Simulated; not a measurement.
A 12-atom cell of ZrSn₃O₈ built on the cubic fluorite structure (relaxed group Cmmm): a relaxation of cell and atoms (r2SCAN). The starting cell comes from a relaxation with PBE.

```yaml
crystal:
  lattice:
    - [3.6910840317, -5.1405197938, 0.0]
    - [3.6910840317, 5.1405197938, 0.0]
    - [0.0, 0.0, 3.580180919]
  atoms:
    - { symbol: Zr, position: [0.0, 0.0, 0.0] }
    - { symbol: O, position: [0.3742370467, 0.6257629533, 0.5] }
    - { symbol: O, position: [0.1251285276, 0.8748714724, 0.5] }
    - { symbol: Sn, position: [0.5, 0.0, 0.5] }
    - { symbol: O, position: [0.8746263933, 0.6256310219, 0.0] }
    - { symbol: O, position: [0.6256310219, 0.8746263933, 0.0] }
    - { symbol: Sn, position: [0.0, 0.5, 0.5] }
    - { symbol: O, position: [0.3743689781, 0.1253736067, 0.0] }
    - { symbol: O, position: [0.1253736067, 0.3743689781, 0.0] }
    - { symbol: Sn, position: [0.5, 0.5, 0.0] }
    - { symbol: O, position: [0.8748714724, 0.1251285276, 0.5] }
    - { symbol: O, position: [0.6257629533, 0.3742370467, 0.5] }
kpoints:
  mp_grid: { grid: [4, 4, 6] }
hamiltonian:
  xc: r2scan
scf:
  occupations: { method: fermi_dirac, width: 0.02 }
relax:
  f_tol: 0.005
  cell: {}
```

The trajectory has 7 recorded frames, each with fractional positions and then forces in eV/Å along x, y and z. Some frames, the last among them, repeat a geometry solved again on a basis re-selected at its cell; pressure is positive in compression.

Step 1: energy 0.0 meV/atom from step 1, largest force component 0.181 eV/Å, pressure -7.81 GPa; a = 6.328 Å, b = 6.328 Å, c = 3.580 Å, α = 90.00°, β = 90.00°, γ = 108.64°
```
Zr 0.0000 0.0000 0.0000     0.000   0.000   0.000
O  0.3742 0.6258 0.5000     0.000  -0.048   0.000
O  0.1251 0.8749 0.5000     0.000  -0.181   0.000
Sn 0.5000 0.0000 0.5000     0.000   0.000   0.000
O  0.8746 0.6256 0.0000    -0.127  -0.118   0.000
O  0.6256 0.8746 0.0000    -0.127   0.118   0.000
Sn 0.0000 0.5000 0.5000     0.000   0.000   0.000
O  0.3744 0.1254 0.0000     0.127  -0.118   0.000
O  0.1254 0.3744 0.0000     0.127   0.118   0.000
Sn 0.5000 0.5000 0.0000     0.000   0.000   0.000
O  0.8749 0.1251 0.5000     0.000   0.181   0.000
O  0.6258 0.3742 0.5000     0.000   0.048   0.000
```

Step 2: energy -11.1 meV/atom from step 1, largest force component 0.040 eV/Å, pressure +1.26 GPa; a = 6.238 Å, b = 6.238 Å, c = 3.532 Å, α = 90.00°, β = 90.00°, γ = 108.68°
```
Zr 0.0000 0.0000 0.0000     0.000   0.000   0.000
O  0.3744 0.6256 0.5000     0.000  -0.040   0.000
O  0.1266 0.8734 0.5000     0.000  -0.002   0.000
Sn 0.5000 0.0000 0.5000     0.000   0.000   0.000
O  0.8739 0.6238 0.0000    -0.012   0.033   0.000
O  0.6238 0.8739 0.0000    -0.012  -0.033   0.000
Sn 0.0000 0.5000 0.5000     0.000   0.000   0.000
O  0.3762 0.1261 0.0000     0.012   0.033   0.000
O  0.1261 0.3762 0.0000     0.012  -0.033   0.000
Sn 0.5000 0.5000 0.0000     0.000   0.000   0.000
O  0.8734 0.1266 0.5000     0.000   0.002   0.000
O  0.6256 0.3744 0.5000     0.000   0.040   0.000
```

Step 3: energy -11.3 meV/atom from step 1, largest force component 0.023 eV/Å, pressure -0.07 GPa; a = 6.248 Å, b = 6.248 Å, c = 3.542 Å, α = 90.00°, β = 90.00°, γ = 108.73°
```
Zr 0.0000 0.0000 0.0000     0.000   0.000   0.000
O  0.3748 0.6252 0.5000     0.000   0.022   0.000
O  0.1264 0.8736 0.5000     0.000  -0.023   0.000
Sn 0.5000 0.0000 0.5000     0.000   0.000   0.000
O  0.8738 0.6237 0.0000     0.003   0.014   0.000
O  0.6237 0.8738 0.0000     0.003  -0.014   0.000
Sn 0.0000 0.5000 0.5000     0.000   0.000   0.000
O  0.3763 0.1262 0.0000    -0.003   0.014   0.000
O  0.1262 0.3763 0.0000    -0.003  -0.014   0.000
Sn 0.5000 0.5000 0.0000     0.000   0.000   0.000
O  0.8736 0.1264 0.5000     0.000   0.023   0.000
O  0.6252 0.3748 0.5000     0.000  -0.022   0.000
```

Step 4: energy -11.3 meV/atom from step 1, largest force component 0.008 eV/Å, pressure -0.03 GPa; a = 6.247 Å, b = 6.247 Å, c = 3.542 Å, α = 90.00°, β = 90.00°, γ = 108.74°
```
Zr 0.0000 0.0000 0.0000     0.000   0.000   0.000
O  0.3747 0.6253 0.5000     0.000   0.008   0.000
O  0.1265 0.8735 0.5000     0.000  -0.007   0.000
Sn 0.5000 0.0000 0.5000     0.000   0.000   0.000
O  0.8738 0.6238 0.0000    -0.001   0.008   0.000
O  0.6238 0.8738 0.0000    -0.001  -0.008   0.000
Sn 0.0000 0.5000 0.5000     0.000   0.000   0.000
O  0.3762 0.1262 0.0000     0.001   0.008   0.000
O  0.1262 0.3762 0.0000     0.001  -0.008   0.000
Sn 0.5000 0.5000 0.0000     0.000   0.000   0.000
O  0.8735 0.1265 0.5000     0.000   0.007   0.000
O  0.6253 0.3747 0.5000     0.000  -0.008   0.000
```

Step 5: energy -11.3 meV/atom from step 1, largest force component 0.006 eV/Å, pressure +0.01 GPa; a = 6.242 Å, b = 6.242 Å, c = 3.550 Å, α = 90.00°, β = 90.00°, γ = 108.85°
```
Zr 0.0000 0.0000 0.0000     0.000   0.000   0.000
O  0.3747 0.6253 0.5000     0.000   0.005   0.000
O  0.1265 0.8735 0.5000     0.000   0.004   0.000
Sn 0.5000 0.0000 0.5000     0.000   0.000   0.000
O  0.8738 0.6237 0.0000    -0.006   0.000   0.000
O  0.6237 0.8738 0.0000    -0.006   0.000   0.000
Sn 0.0000 0.5000 0.5000     0.000   0.000   0.000
O  0.3763 0.1262 0.0000     0.006   0.000   0.000
O  0.1262 0.3763 0.0000     0.006   0.000   0.000
Sn 0.5000 0.5000 0.0000     0.000   0.000   0.000
O  0.8735 0.1265 0.5000     0.000  -0.004   0.000
O  0.6253 0.3747 0.5000     0.000  -0.005   0.000
```

Step 6: energy -11.3 meV/atom from step 1, largest force component 0.003 eV/Å, pressure 0.00 GPa; a = 6.242 Å, b = 6.242 Å, c = 3.550 Å, α = 90.00°, β = 90.00°, γ = 108.87°
```
Zr 0.0000 0.0000 0.0000     0.000   0.000   0.000
O  0.3747 0.6253 0.5000     0.000  -0.003   0.000
O  0.1264 0.8736 0.5000     0.000   0.000   0.000
Sn 0.5000 0.0000 0.5000     0.000   0.000   0.000
O  0.8737 0.6237 0.0000     0.002  -0.001   0.000
O  0.6237 0.8737 0.0000     0.002   0.001   0.000
Sn 0.0000 0.5000 0.5000     0.000   0.000   0.000
O  0.3763 0.1263 0.0000    -0.002  -0.001   0.000
O  0.1263 0.3763 0.0000    -0.002   0.001   0.000
Sn 0.5000 0.5000 0.0000     0.000   0.000   0.000
O  0.8736 0.1264 0.5000     0.000   0.000   0.000
O  0.6253 0.3747 0.5000     0.000   0.003   0.000
```

Step 7: energy -11.0 meV/atom from step 1, largest force component 0.003 eV/Å, pressure +0.02 GPa; a = 6.242 Å, b = 6.242 Å, c = 3.550 Å, α = 90.00°, β = 90.00°, γ = 108.87°
```
Zr 0.0000 0.0000 0.0000     0.000   0.000   0.000
O  0.3747 0.6253 0.5000     0.000  -0.003   0.000
O  0.1264 0.8736 0.5000     0.000   0.000   0.000
Sn 0.5000 0.0000 0.5000     0.000   0.000   0.000
O  0.8737 0.6237 0.0000     0.002  -0.001   0.000
O  0.6237 0.8737 0.0000     0.002   0.001   0.000
Sn 0.0000 0.5000 0.5000     0.000   0.000   0.000
O  0.3763 0.1263 0.0000    -0.002  -0.001   0.000
O  0.1263 0.3763 0.0000    -0.002   0.001   0.000
Sn 0.5000 0.5000 0.0000     0.000   0.000   0.000
O  0.8736 0.1264 0.5000     0.000   0.000   0.000
O  0.6253 0.3747 0.5000     0.000   0.003   0.000
```

In 6 steps the volume changed by -3.7 %; between the first SCF and the last, each on a basis chosen for its cell, the energy fell by 11.0 meV an atom. Final cell: it is orthorhombic, Cmmm (No. 65); a = 7.261 Å, b = 10.154 Å, c = 3.550 Å in the conventional setting, 10.91 Å³ an atom. Zr has 8 O at 2.19–2.22 Å; O has 4 Sn at 2.18–2.21 Å; O has 2 Zr at 2.19 Å and 2 Sn at 2.21 Å; Sn has 8 O at 2.18–2.21 Å; O has 3 Sn at 2.18–2.21 Å and 1 Zr at 2.22 Å.

Problem. What wall time did it need on 1 × NVIDIA H100 80GB HBM3 with 2 threads of AMD EPYC 7R13 Processor (Zen 3), with other jobs on the host, load about 0.7 per core, and how much host memory at the peak?

Solution. About 36 s, with a peak of 1.2 GiB.

The cell comes from a prototype generator: it can be a known phase or a hypothetical one. Spin polarisation is off.
